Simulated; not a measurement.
input.yaml

```yaml
crystal:
  lattice:
    - [-1.5532773921, 1.5532773921, 1.5532773921]
    - [1.5532773921, -1.5532773921, 1.5532773921]
    - [1.5532773921, 1.5532773921, -1.5532773921]
  atoms:
    - { symbol: Ru, position: [0.0, 0.0, 0.0] }
hamiltonian:
  xc: revpbe
  pseudopotentials:
    kind: paw
    paw:
      Ru: "pseudopotentials/Ru.paw"
basis:
  ecutwfc: 420
  fft_grid_basis: typed
kpoints:
  mp_grid: { grid: [16, 16, 16], shift: [0, 0, 0] }
magnetization:
  spin_polarized: false
scf:
  occupations: { method: fermi_dirac, width: 0.1 }
  lower_state_search: "off"
output:
  stress: true
```

Output

```
Engine: dft, aarch64-unknown-linux-gnu
Pseudopotentials: kind: paw
Pseudopotential: Ru, paw, valence charge 16, recommended cutoff 420 eV (normal) 
Functional definition: revPBE
  parameter kappa = 1.245
  parameter beta = 0.06672455060314922
  exchange = pbe_x(kappa = kappa, mu = beta*pi^2/3)
  correlation = pbe_c(beta = beta)
Crystal: 1 atoms, lattice volume = 14.990 Å³
Basis set: ecut = 420 eV, 321 PW (Γ)
Bands: 12, of which v1, the nominal top of the filled ones, is band 8 counted from 1 (7 counted from 0)
Symmetry: 48 space group operations
Space group: Im-3m (ITA 229), of the structure as read, at distance tolerance 2.5e-5 Å
k-points: 145 of 4096
Non-local potential: Ru, projectors of the file, l = 0: 3, l = 1: 2, l = 2: 2, l = 3: 1
PAW form: soft (Blöchl's): semilocal exchange-correlation on the pseudo side does not see the compensation charge
PAW frozen core: Ru, regenerated for the run's functional, and the local potential with it (the file was generated under x = pbe(κ = 0.804, μ = 0.2195149727645171), c = pbe(β = 0.06672455060314922))
PAW one-centre angular grid: Ru, 590 points (default); XC on 64 Gauss nodes
Initial density: superposition of atomic densities (neutral atoms: chi_scale 0, normalization atom), corrected by the library's trained network
Initial wavefunctions: pseudopotential atomic-orbital guess
Functional: x = revpbe(κ = 1.245, μ = 0.2195149727645171), c = pbe(β = 0.06672455060314922)
SCF iter   1: F=—  HF=-5883.275496 eV  |F-HF|=—  |Δ(HF+E_count)|=         —  Δρ=3.55e-3  dr2=4.69e-4  ethr=1.77e-3  ⟨swp⟩=5.0  Hψ=9553  notcnv=0
SCF iter   2: F=—  HF=-5883.275689 eV  |F-HF|=—  |Δ(HF+E_count)|=   1.93e-4  Δρ=1.85e-3  dr2=1.20e-4  ethr=2.93e-6  ⟨swp⟩=2.1  Hψ=4017  notcnv=0
SCF iter   3: F=—  HF=-5883.275842 eV  |F-HF|=—  |Δ(HF+E_count)|=   1.52e-4  Δρ=8.59e-4  dr2=2.03e-5  ethr=7.49e-7  ⟨swp⟩=2.7  Hψ=2903  notcnv=0
SCF iter   4: F=—  HF=-5883.275895 eV  |F-HF|=—  |Δ(HF+E_count)|=   5.36e-5  Δρ=5.93e-5  dr2=2.11e-7  ethr=1.27e-7  ⟨swp⟩=2.0  Hψ=2907  notcnv=0
iter 5 did not close the SCF: its close was put off for the readings that it lacked (scf_convergence_deferred on its scf_iter line)
SCF iter   5: F=-5883.275895 eV  HF=-5883.275895 eV  |F-HF|=9.07e-9  |Δ(HF+E_count)|=   3.58e-8  Δρ=1.32e-5  dr2=1.74e-8  ethr=1.32e-9  ⟨swp⟩=2.3  Hψ=2611  notcnv=0
SCF iter   6: F=-5883.275895 eV  HF=-5883.275895 eV  |F-HF|=7.67e-10  |Δ(HF+E_count)|=   2.03e-9  Δρ=3.36e-6  dr2=1.33e-9  ethr=1.09e-10  ⟨swp⟩=2.0  Hψ=5336  notcnv=0
SCF 1 converged in 6 iterations: F = -5883.275895 eV  dr2 = 1.33e-9
SCF converged after 6 iterations
Free energy (F): -5883.275895 eV
Harris-Foulkes:  -5883.275895 eV  (|F-HF|=7.67e-10)
Internal energy: -5883.202261 eV  (E = F + TS)
E sigma→0 (E₀):  -5883.239078 eV
Entropy (-TS):   -0.073634 eV (-73.634 meV/atom)
Fermi energy:    21.011720 eV
--- Per-component energies (eV) ---
  E_band       = -89.303100
  E_kinetic    = 511.791966
  E_local      = -1361.734094  (includes V_loc(G=0)·N_el)
  E_nonlocal   = 343.350455
  E_hartree    = 438.086120
  E_xc         = -189.379827
  E_vxc        = -237.409966  (∫ρ·V_xc dr)
  E_paw        = -3466.045631  (= ΣΔE_a)
  E_vpaw       = -221.474977  (= ΣTr[D̂ρ^β])
  E_aug_tail   = -0.000172  (compensation charges beyond the density's cutoff)
  E_ewald      = -2159.198989
  E_core_change = -0.072087  (= ΣΔE_core)
  E_smearing   = -0.073634  (= −TS)
  E_closure    = 0.000000  (closes the sum)
  Σ components = -5883.275895   (vs F -5883.275895, Δ=0.00e0)
--- Stress (GPa, compression-positive) ---
       -9.392660      -0.000000       0.000000
        0.000000      -9.392660       0.000000
       -0.000000       0.000000      -9.392660
  P = ⅓ Tr σ = -9.3927 GPa (-93.927 kbar)
```

Cost: the revPBE equation of state behind this took 0.96 s (wall time) on 2 threads of Arm Neoverse V1. The host was shared with other jobs. The program was a development build.
